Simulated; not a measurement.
Cd₂TeSe as one 4-atom ordering (P-4m2) on the zincblende lattice: a band-structure calculation in a plane-wave code (PBE). Cell and atoms come from a relaxation with r2SCAN.

```yaml
crystal:
  lattice:
    - [4.496086949, 0.0, 0.0]
    - [0.0, 4.496086949, 0.0]
    - [0.0, 0.0, 6.3228545899]
  atoms:
    - { symbol: Se, position: [0.0, 0.0, 0.0] }
    - { symbol: Cd, position: [0.0, 0.5, 0.7678267419] }
    - { symbol: Te, position: [0.5, 0.5, 0.5] }
    - { symbol: Cd, position: [0.5, 0.0, 0.2321732581] }
kpoints:
  mp_grid: { grid: [6, 6, 4] }
  band_path:
    path:
      - [[0.0, 0.0, 0.0], [0.0, 0.5, 0.0], [0.5, 0.5, 0.0], [0.0, 0.0, 0.0], [0.0, 0.0, 0.5], [0.0, 0.5, 0.5], [0.5, 0.5, 0.5], [0.0, 0.0, 0.5]]
      - [[0.0, 0.5, 0.0], [0.0, 0.5, 0.5]]
      - [[0.5, 0.5, 0.0], [0.5, 0.5, 0.5]]
    npoints: 10
hamiltonian:
  xc: pbe
scf:
  occupations: { method: fermi_dirac, width: 0.02 }
  n_extra_bands: 5
output:
  forces: true
  stress: true
  eigenvalues: true
```

Some lines of the output have been replaced by numbered gaps.
```
Pseudopotential: Se, paw, valence charge 16, recommended cutoff 420 eV (normal)
Pseudopotential: Cd, paw, valence charge 20, recommended cutoff 420 eV (normal)
Pseudopotential: Te, paw, valence charge 16, recommended cutoff 420 eV (normal)
Functional definition: PBE
Crystal: 4 atoms, lattice volume = 127.815 Å³
Basis set: ecut = 420 eV, 2477 PW (Γ)
Bands: 41, of which v1, the nominal top of the filled ones, is band 36 counted from 1 (35 counted from 0)
Symmetry: 8 space group operations
Space group: P-4m2 (ITA 115)
k-points: 30 of 144 (time reversal used)
NSCF: frozen V_eff on 93 k-points
SCF converged after 7 iterations
Free energy (F): -28960.062808 eV
[1]
--- Forces (eV/Å), atoms counted from 1 ---
[2]
--- Stress (GPa, compression-positive) ---
[3]
--- Band table (eV; the first three rows and the last of 30) ---
[4]
```

The rows of the band table are 0: (0, 0, 0) = Γ, 1: (0, 0, 1/4), 2: (0, 0, -1/2) = Z, 29: (-1/2, -1/2, -1/2) = A.

Q: What stood in the gaps? They hold the forces, the Fermi energy and the band table, the stress.

A:
```
[1]
Fermi energy:    7.363377 eV
[2]
  atom   1  Se      0.00000      0.00000      0.00000
  atom   2  Cd      0.00000      0.00000    -0.01754
  atom   3  Te      0.00000      0.00000      0.00000
  atom   4  Cd      0.00000      0.00000      0.01754
[3]
        1.220413       0.000000       0.000000
        0.000000       1.220413       0.000000
        0.000000       0.000000       1.227338
  P = ⅓ Tr σ = 1.2227 GPa (12.227 kbar)
[4]
  k-point 0: bands = […, 3.0402, 5.2326, 5.2326, 7.0536, 7.1265, 7.1265, 7.5845, 10.0831, 10.2034, 12.3199, …]
  k-point 1: bands = […, 3.4697, 5.4123, 5.4123, 5.8216, 6.8238, 6.8238, 8.8957, 10.2372, 10.3793, 11.6682, …]
  k-point 2: bands = […, 4.3157, 4.7046, 5.7007, 5.7007, 6.4241, 6.4241, 10.0810, 10.1521, 10.6992, 10.9628, …]
  k-point 29: bands = […, 3.1065, 3.1065, 4.8985, 4.9164, 4.9164, 5.0781, 11.4890, 11.4890, 11.8104, 12.2324, …]
```
The trailing digits, and the zero of the energies, depend on the potentials and thresholds.

These are computed values for a spin-unpolarised cell that may be hypothetical; none is a measurement.

Spin-orbit coupling is left out, which matters wherever the heavy atoms make up the band edges.

Wall-clock times with 4 atoms in the input: PBE band structure, 8.5 s; PBE relaxation, 22 s; r2SCAN relaxation, 34 s. They ran on 2 threads (processor not recorded). Each time covers all that its run computed. The program was a development build.
